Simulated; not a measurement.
# Trial structures of Ga5N: starts and ends

Method: DFT PBE, scalar-relativistic, plane waves, PAW. Settings: cutoff 420 eV, Γ-centred meshes spaced at most about 0.3 Å⁻¹, and about 0.25 Å⁻¹ or finer for metals (2π included), Gaussian smearing. Collinear spin in cells that started with moments and kept them past the coarse steps, no spin elsewhere.

Each guess was relaxed in cell and atoms at zero pressure, within the symmetry of its start. All energies are static (0 K, no zero-point motion). Coordination counts Ga atoms around N (those within 1.25 times the shortest such distance or 1.15 times the sum of covalent radii, 1.27 where that leaves under three; a plus sign parts nearer from farther groups; the shortest distance is added where it exceeds 1.18 times the sum of covalent radii).

```csv
guess,made from,start group,V start (Å³/atom),end group,V end (Å³/atom),coordination at the end,gap on mesh (eV),largest moment (μB),E over the lowest end (meV/atom)
1,LiMg5 type,P-6m2,22.9,P-6m2,16.5,N 6,0,-,0
2,MgPd5 type,P-62m,17.1,P-62m,17.2,N 6,0,-,52
3,HoCu5 type,F-43m,16.7,?,?,?,?,?,?
4,EuAu5 type,P6/mmm,16.5,P6/mmm,19.6,N 6+12 from 2.9 Å,0,1.5,711
5,random cell,F-43m,16.4,F-43m,23.6,N 4,0,-,180
```

Guess 3 as it starts:

```
CELL_PARAMETERS angstrom
0.00000 3.68906 3.68906
3.68906 0.00000 3.68906
3.68906 3.68906 0.00000
ATOMIC_POSITIONS crystal
Ga 0.25000 0.25000 0.25000
Ga 0.12500 0.62500 0.62500
Ga 0.62500 0.62500 0.62500
Ga 0.62500 0.12500 0.62500
Ga 0.62500 0.62500 0.12500
N 0.00000 0.00000 0.00000
```

Problem. Predict the end of this guess and its energy over the lowest end.

Solution. It ends in space group F-43m (No. 216), with a = 7.638 Å, 18.6 Å³/atom and no gap, with moments up to 1.6 μB. It lies 0.67 eV/atom over the lowest end, above guess 5 and below guess 4. Counting Ga atoms around N, this end has N 16 from 3.2 Å and the lowest (guess 1) has N 6.

```
CELL_PARAMETERS angstrom
0.00000 3.81880 3.81880
3.81880 0.00000 3.81880
3.81880 3.81880 0.00000
ATOMIC_POSITIONS crystal
Ga 0.25000 0.25000 0.25000
Ga 0.62539 0.62539 0.62539
Ga 0.12383 0.62539 0.62539
Ga 0.62539 0.62539 0.12383
Ga 0.62539 0.12383 0.62539
N 0.00000 0.00000 0.00000
```

Formation energies are uncorrected and refer to the elements' standard structures at the same level (N₂ as a molecule).

Problem. Is the lowest end bound against the elements?

Solution. No: its formation energy is +0.17 eV/atom. The separate elements lie lower, so it is unstable against them.

A magnetic state wasn't ruled out in cells without spin, among them P-6m2. Another magnetic order may lie lower. Cells relaxed within their symmetry can be saddle points. A lower structure may well exist outside this small set. Some candidate types were left out of the draw beforehand, so a known form may be missing.

Timing: 5 of the runs behind this (PBE cell relaxation; inputs of 6 atoms) took 2.2 to 24 min of wall time each (median 3 min), on one thread of Intel Xeon at 2.5 GHz (Skylake/Cascade Lake). Launch command: `dft run input.yaml --threads 1 --pin off --max-ram 2560MiB --backend cpu --events-out ev --progress --plain --runs-dir out`. The hosts were shared, and the program was a development build.
